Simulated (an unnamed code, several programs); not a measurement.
Sr2SeO, ordered on the rocksalt lattice (R-3m) with 4 atoms a cell, relaxed with PBE in the unnamed code (plane waves, PAW): the symmetry is R-3m (No. 166, trigonal); a = 4.032 Å, c = 20.221 Å in the conventional setting, 23.72 Å³ an atom. Around O lie 6 Sr at 2.73 Å; around Se lie 6 Sr at 3.04 Å; around Sr lie 3 O at 2.73 Å and 3 Se at 3.04 Å. The cell was then scaled with its shape and fractional coordinates held, which makes it stiffer than a relaxed compression. These are computed values for a spin-unpolarised cell that may be hypothetical; none is a measurement.

| V (Å³/atom) | E (meV/atom) |
| --- | --- |
| 22.297 | 16.66 |
| 23.009 | 3.91 |
| 23.720 | 0.00 |
| 25.143 | 13.67 |

Q: Pass a cubic E = c₀ + c₁u + c₂u² + c₃u³, with u = V − 23.542 Å³, through these points.

A: c₀ = 0.22, c₁ = -2.604, c₂ = 7.797, c₃ = -0.5766 (meV and Å³).

Q: Where is the minimum, and what bulk modulus follows?

A: dE/du = 0 at u = +0.170, so V₀ = 23.71 Å³. B = V₀ d²E/dV² = 23.71 × (2c₂ + 6c₃u) = 23.71 × 15.005 = 356 meV/Å³, and 1 meV/Å³ is 0.16022 GPa: 57 GPa. A third-order Birch-Murnaghan fit to all five points gives 23.71 Å³ and 56 GPa.

Q: Predict the energy and the pressure at the withheld volume, 24.432 Å³.

A: With u = +0.890: E ≈ 3.67 meV and P = −dE/dV ≈ -1.59 GPa. The run gives 3.63 meV and, from its stress, -1.58 GPa.

Time and hardware: 5 of the runs behind this (PBE single point; inputs of 4 atoms) took 1.9 to 2.1 s of wall time each (median 2 s), on 2 threads of Arm Neoverse V2. Launch command: `dft run input.yaml --threads 2 --pin off --max-ram 2764MiB --backend cpu --events-out ev --progress --plain --runs-dir out`. The hosts were shared, and the unnamed code was a development build.
